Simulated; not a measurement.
## Levels of theory for BiB2P (ordering on zincblende)

All numbers come from a PAW code. All values are calculated for a non-magnetic cell, which may be hypothetical.

Structure: BiB2P as one 4-atom ordering (P-4m2) on the zincblende lattice, at its r2SCAN minimum. Space group P-4m2 (No. 115), tetragonal; conventional cell a = 3.501 Å, c = 5.085 Å, 15.58 Å³ an atom. Around P lie 4 B at 2.04 Å; around B lie 2 P at 2.04 Å and 2 Bi at 2.31 Å; around Bi lie 4 B at 2.31 Å and 4 Bi at 3.50 Å.

```yaml
crystal:
  lattice:
    - [3.50085, 0.00000, 0.00000]
    - [0.00000, 3.50085, 0.00000]
    - [0.00000, 0.00000, 5.08496]
  atoms:
    - { symbol: P, position: [0.00000, 0.00000, 0.00000] }
    - { symbol: B, position: [0.00000, 0.50000, 0.79535] }
    - { symbol: Bi, position: [0.50000, 0.50000, 0.50000] }
    - { symbol: B, position: [0.50000, 0.00000, 0.20465] }
```

Relaxed lattice by functional, symmetry kept:
```
functional  k mesh  a (Å)  c (Å)  volume (Å³/atom)
       PBE   6×6×6  3.514  5.103             15.75
    r2SCAN   6×6×4  3.501  5.085             15.58
```

Band edges at fixed r2SCAN geometry:
```
  level  k mesh             gap (eV)      kind  edges  least direct gap (eV)       rough cost
    PBE   8×8×6  none (overlap 0.28)         –      –                      –  24 core-seconds
PBE+SOC   8×8×6  none (overlap 0.45)         –      –                      –  70 core-seconds
 r2SCAN   8×8×6  none (overlap 0.17)         –      –                      –  50 core-seconds
  HSE06   6×6×4                 0.22  indirect  Γ → M                   1.06   5 core-minutes
```
All runs use a smearing of 0.02 eV.
Wave cutoffs: 420 eV, 500 eV (r2SCAN).
Costs come from shared machines and give only the order; PBE's includes the band path.

HSE06 gives an indirect gap of 0.22 eV, from Γ to M; the least direct gap is 1.06 eV at Γ. PBE+SOC gives no gap: the lowest nominally empty band dips 0.45 eV below the top of the last filled one (its bottom at M, the top at Γ), so the cell is a metal or semimetal at this level.

The levels disagree on the kind of gap: indirect with HSE06; no gap with PBE, PBE+SOC, r2SCAN.

Only the levels marked +SOC include spin-orbit coupling.

The meshes of the hybrids are coarse, so their gaps aren't converged to the digits shown.
